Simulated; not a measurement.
Every step of a relaxation of SiF (chair-type layer)

DFT, r2SCAN, PAW with the program's default frozen-core files, scalar-relativistic; a Γ-centred 15×15×1 k mesh, Fermi–Dirac smearing of 0.02 eV, no spin polarisation. The run relaxes the plane's vectors and the atoms.

Command: `dft run input.yaml --threads 2 --pin off --max-ram 5120MiB --backend cpu --events-out ev --progress --plain --runs-dir out` It took 84 s on 2 threads of Arm Neoverse V1, with other jobs on the host, peak memory 1.5 GiB.

```yaml
crystal:
  lattice:
    - [3.6408, 0.0, 0.0]
    - [-1.8204, 3.1530252901, 0.0]
    - [0.0, 0.0, 22.0]
  atoms:
    - { symbol: Si, position: [0.3333333333, 0.6666666667, 0.4848636364] }
    - { symbol: Si, position: [0.6666666667, 0.3333333333, 0.5151363636] }
    - { symbol: F, position: [0.3333333333, 0.6666666667, 0.4085] }
    - { symbol: F, position: [0.6666666667, 0.3333333333, 0.5915] }
  periodic: [true, true, false]
kpoints:
  mp_grid: { grid: [15, 15, 1] }
scf:
  occupations: { method: fermi_dirac, width: 0.02 }
hamiltonian:
  xc: r2scan
  pseudopotentials: { kind: paw }
output:
  forces: true
  stress: true
relax:
  f_tol: 0.01
  max_steps: 60
  cell: {}
```

The program lengthens the vector along the normal, which doesn't repeat.

Each step lists its free energy a cell above the last geometry, the cell vectors (Å), and Cartesian positions (Å) with forces (eV/Å).

The first step:

```
step 1  dF = 631.45 meV
  cell 3.6408 0.0000 0.0000  -1.8204 3.1530 0.0000  0.0000 0.0000 31.8520
  Si 0.0000 2.1020 10.6670   0.0000 0.0000 -3.3323
  Si 1.8204 1.0510 11.3330   0.0000 0.0000 3.3323
  F 0.0000 2.1020 8.9870   0.0000 0.0000 1.7921
  F 1.8204 1.0510 13.0130   0.0000 0.0000 -1.7921
```

The PAW files were made under PBE.

**Question.** Where does the relaxation end, and by which steps?

**Answer.** After 6 geometries, with a shortest distance of 1.609 Å. The further steps:
```
step 2  dF = 156.56 meV
  cell 3.7813 0.0000 0.0000  -1.8906 3.2747 0.0000  0.0000 0.0000 31.8520
  Si 0.0000 2.1831 10.6448   0.0000 0.0000 -1.6312
  Si 1.8906 1.0916 11.3552   0.0000 0.0000 1.6312
  F 0.0000 2.1831 8.9920   0.0000 0.0000 1.2527
  F 1.8906 1.0916 13.0080   0.0000 0.0000 -1.2527
step 3  dF = 13.28 meV
  cell 3.9062 0.0000 0.0000  -1.9531 3.3828 0.0000  0.0000 0.0000 31.8520
  Si 0.0000 2.2552 10.6624   0.0000 0.0000 -0.0984
  Si 1.9531 1.1276 11.3376   0.0000 0.0000 0.0984
  F 0.0000 2.2552 9.0610   0.0000 0.0000 -0.3470
  F 1.9531 1.1276 12.9390   0.0000 0.0000 0.3470
step 4  dF = 1.09 meV
  cell 3.9174 0.0000 0.0000  -1.9587 3.3925 0.0000  0.0000 0.0000 31.8520
  Si 0.0000 2.2617 10.6374   0.0000 0.0000 0.1312
  Si 1.9587 1.1308 11.3626   0.0000 0.0000 -0.1312
  F 0.0000 2.2617 9.0295   0.0000 0.0000 -0.0083
  F 1.9587 1.1308 12.9705   0.0000 0.0000 0.0083
step 5  dF = 0.04 meV
  cell 3.9238 0.0000 0.0000  -1.9619 3.3981 0.0000  0.0000 0.0000 31.8520
  Si 0.0000 2.2654 10.6443   0.0000 0.0000 0.0293
  Si 1.9619 1.1327 11.3557   0.0000 0.0000 -0.0293
  F 0.0000 2.2654 9.0359   0.0000 0.0000 -0.0195
  F 1.9619 1.1327 12.9641   0.0000 0.0000 0.0195
step 6  dF = 0.00 meV
  cell 3.9271 0.0000 0.0000  -1.9635 3.4009 0.0000  0.0000 0.0000 31.8520
  Si 0.0000 2.2673 10.6456   0.0000 0.0000 0.0024
  Si 1.9635 1.1336 11.3544   0.0000 0.0000 -0.0024
  F 0.0000 2.2673 9.0366   0.0000 0.0000 -0.0047
  F 1.9635 1.1336 12.9634   0.0000 0.0000 0.0047
step 7  dF = -2.51 meV  (same geometry on a basis chosen anew; earlier energies don't compare to the last digit)
  cell 3.9271 0.0000 0.0000  -1.9635 3.4009 0.0000  0.0000 0.0000 31.8520
  Si 0.0000 2.2673 10.6456   0.0000 0.0000 0.0019
  Si 1.9635 1.1336 11.3544   0.0000 0.0000 -0.0019
  F 0.0000 2.2673 9.0366   0.0000 0.0000 -0.0038
  F 1.9635 1.1336 12.9634   0.0000 0.0000 0.0038
```
